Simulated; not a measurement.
Theory: DFT PBE, scalar-relativistic, plane waves, PAW. All cells share a 420 eV cutoff and Γ-centred k meshes spaced about 0.3 Å⁻¹ or finer (0.25 for metals, 2π included). No spin polarisation in the final relaxations.

These are static total energies at zero pressure. All come from trial cells, and lower structures may exist.

Question: Order these relaxed structures of ZnCd3Se3S by energy, lowest first, with the energy over the lowest of them.
A.

```
Zn Cd Se S
1.0
     4.23785    0.00000    0.00000
    -2.11892    3.67008    0.00000
     0.00000    0.00000   14.02319
Zn Cd Se S
1 3 3 1
Direct
  0.00000 0.00000 0.99372
  0.66667 0.33333 0.50380
  0.33333 0.66667 0.76619
  0.33333 0.66667 0.24163
  0.66667 0.33333 0.69384
  0.00000 0.00000 0.17036
  0.33333 0.66667 0.43157
  0.33333 0.66667 0.94889
```

B.

```
Zn Cd Se S
1.0
     4.41484    2.54891    3.71047
    -4.41484    2.54891    3.71047
     0.00000   -5.09781    3.71047
Zn Cd Se S
1 3 3 1
Direct
  0.99861 0.99861 0.99861
  0.50102 0.00383 0.00383
  0.00383 0.50102 0.00383
  0.00383 0.00383 0.50102
  0.76627 0.76627 0.24528
  0.76627 0.24528 0.76627
  0.24528 0.76627 0.76627
  0.21489 0.21489 0.21489
```

C.

```
Zn Cd Se S
1.0
     4.25565    2.45700    3.45863
    -4.25565    2.45700    3.45863
     0.00000   -4.91400    3.45863
Zn Cd Se S
1 3 3 1
Direct
  0.99192 0.99192 0.99192
  0.50646 0.99604 0.50646
  0.99604 0.50646 0.50646
  0.50646 0.50646 0.99604
  0.23749 0.76242 0.23749
  0.76242 0.23749 0.23749
  0.23749 0.23749 0.76242
  0.76173 0.76173 0.76173
```

Answer: C (0 meV/atom), A (29 meV/atom), B (111 meV/atom). Forms: C R3m; A P3m1; B R3m. Counting S or Se atoms around Cd and Zn (for each partner element, those within 1.25 times its shortest distance or 1.15 times the sum of covalent radii, where it is the nearest in units of that sum or under 1.3): C has Zn 4, Cd 4; A has Zn 4, Cd 4; B has Zn 4, Cd 4.

Cells relaxed within their symmetry can be saddle points. Some structure types and database cells were kept out of the candidates from the start, so a known form may be missing.

Cost: 6 of the runs behind this (PBE cell relaxation; inputs of 8 atoms) took 18 s to 7.3 min of wall time each (median 2.2 min), on one thread of Intel Xeon Platinum 8259CL (Skylake/Cascade Lake). Launch command: `dft run input.yaml --threads 1 --pin off --max-ram 2560MiB --backend cpu --events-out ev --progress --plain --runs-dir out`. The hosts were shared, so the times are rough. The program was a development build.
